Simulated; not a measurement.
# ThSeO (PbFCl type): other levels of theory at one geometry

The task here is to estimate one member of a computed series from the others.

Program: an electronic-structure code. Level of theory: DFT at several levels, plane waves, PAW. These are calculated values, not measurements.

**The structure to begin with**

The structure is tetragonal, space group P4/nmm (No. 129). Conventional cell: a = 4.039 Å, b = 4.039 Å, c = 7.103 Å, α = 90.00°, β = 90.00°, γ = 90.00°. Th (site symmetry 4mm) is surrounded by 4 O at 2.42 Å and 5 Se at 3.12 to 3.19 Å. O (site symmetry -4m2) is surrounded by 4 Th at 2.42 Å. Se (site symmetry 4mm) is surrounded by 5 Th at 3.12 to 3.19 Å.

As a file:

```
Th O Se
1.0
     4.03868    0.00000    0.00000
     0.00000    4.03868    0.00000
     0.00000    0.00000    7.10298
Th O Se
2 2 2
Direct
  0.50000 0.00000 0.18747
  0.00000 0.50000 0.81253
  0.00000 0.00000 0.00000
  0.50000 0.50000 0.00000
  0.50000 0.00000 0.63636
  0.00000 0.50000 0.36364
```

An earlier run at PBE left this cell at 19.309 Å³/atom and 0.00 GPa (8×8×4 mesh), gap on the mesh 0.79 eV.

Levels to run: PBE+SOC; r²SCAN; PBEsol; LDA; HSE06. Hardware: 4 threads of Arm Neoverse V2, shared host.

The first run:

input.yaml reads:

```yaml
crystal:
  lattice:
    - [4.038684684, 0.0, 0.0]
    - [0.0, 4.038684684, 0.0]
    - [0.0, 0.0, 7.1029811346]
  atoms:
    - { symbol: Th, position: [0.5, 0.0, 0.1874652538] }
    - { symbol: Th, position: [0.0, 0.5, 0.8125347462] }
    - { symbol: O, position: [0.0, 0.0, 0.0] }
    - { symbol: O, position: [0.5, 0.5, 0.0] }
    - { symbol: Se, position: [0.5, 0.0, 0.6363639263] }
    - { symbol: Se, position: [0.0, 0.5, 0.3636360737] }
basis:
  ecutwfc: 420
  ecutrho_ratio: 4
kpoints:
  mp_grid: { grid: [8, 8, 4] }
hamiltonian:
  xc: pbe
scf:
  occupations: { method: gaussian, width: 0.05 }
output:
  forces: true
  stress: true
  eigenvalues: true
  populations: true
  hubbard: { sites: [{ species: Th, l: f }] }
  dos: { projected: true, de: 0.02 }
  write_density: true
  write_potential: true
  elf: true
  volumetric_format: npy
magnetization:
  noncollinear: true
  spin_orbit: true
```

Launch:

```sh
$ dft run input.yaml --threads 4 --pin off --max-ram 6144MiB --backend cpu --events-out ev --progress --plain --runs-dir out
```

Steps of the session up to this table: PBE+SOC; r²SCAN; PBEsol; LDA; HSE06.

One of the session's tables, all rows but one given; the rest of the session is left out.

```
  level  gap on the mesh (eV)  pressure (GPa)
    PBE                  0.79             0.0
    LDA                  0.70            -7.4
 PBEsol                  0.70            -4.8
PBE+SOC                  0.58            -0.1
 r²SCAN                  1.21            -0.7
  HSE06                     ?               ?
```

Q: Estimate the row for HSE06 from the others.

The run gave: gap on the mesh (eV): 1.59; pressure (GPa): -2.5. In the column «gap on the mesh (eV)» it is the highest.

The pressure runs from -7.4 GPa (LDA) to 0.0 GPa (PBE); a negative pressure means that level wants a smaller cell, a positive one a larger cell. The gap is widest with HSE06 (1.59 eV) and narrowest with PBE+SOC (0.58 eV). Total energies of different levels have different zeros and can't be compared.

Caveats from the session: Warnings in the runs' records: stress scf threshold loose, stress exchange threshold loose.
